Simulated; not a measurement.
# AlP: a single-point run

Wanted: a converged single-point run for AlP, and a check of what comes out. The structure is shown as the input types it.

Program: an electronic-structure code. Level of theory: density functional or hybrid calculation with the settings of its input, plane waves. These are calculated values, not measurements.

## Step 1: The system as given

Symmetry: F-43m, No. 216, cubic system. The conventional cell has a = 5.479 Å, b = 5.479 Å, c = 5.479 Å, α = 90.00°, β = 90.00°, γ = 90.00°. Around Al (site symmetry -43m) lie 4 P at 2.37 Å. Around P (site symmetry -43m) lie 4 Al at 2.37 Å.

Coordinates:

```cif
data_structure
_symmetry_space_group_name_H-M 'F-43m'
_symmetry_Int_Tables_number 216
_cell_length_a 5.4785
_cell_length_b 5.4785
_cell_length_c 5.4785
_cell_angle_alpha 90.000
_cell_angle_beta 90.000
_cell_angle_gamma 90.000
_cell_volume 164.43
loop_
_atom_site_label
_atom_site_type_symbol
_atom_site_symmetry_multiplicity
_atom_site_Wyckoff_symbol
_atom_site_fract_x
_atom_site_fract_y
_atom_site_fract_z
_atom_site_occupancy
Al1 Al 4 a 0.00000 0.00000 0.00000 1
P1 P 4 d 0.25000 0.25000 0.75000 1
```

## Step 2: The run

File input.yaml:

```yaml
crystal:
  lattice:
    - [0.0, 2.7392572093, 2.7392572093]
    - [2.7392572093, 0.0, 2.7392572093]
    - [2.7392572093, 2.7392572093, 0.0]
  atoms:
    - { symbol: Al, position: [0.0, 0.0, 0.0] }
    - { symbol: P, position: [0.25, 0.25, 0.25] }
kpoints:
  mp_grid: { grid: [4, 4, 4] }
hamiltonian:
  xc: { exchange: pbe, correlation: pbe, exx: { coeff: 1.5, omega: 0.5 } }
scf:
  occupations: { method: fixed }
  n_extra_bands: 4
output:
  forces: true
  stress: true
  eigenvalues: true
```

Started as:

```
$ dft run input.yaml --threads 4 --pin off --max-ram 3686MiB --backend cpu --events-out ev --progress --plain --runs-dir out
```

Q: Will this input give a usable result? If not, why, and what should change?

The program refused the input before any cycle. It says: «invalid value for `hamiltonian.xc.exx.coeff`: must be finite and in (0, 1]; got 1.5»

In the input, hamiltonian.xc.exx.coeff is 1.5. The program checks this value's range before starting, and it fails the check.

The cure: set hamiltonian.xc.exx.coeff to 0.3.
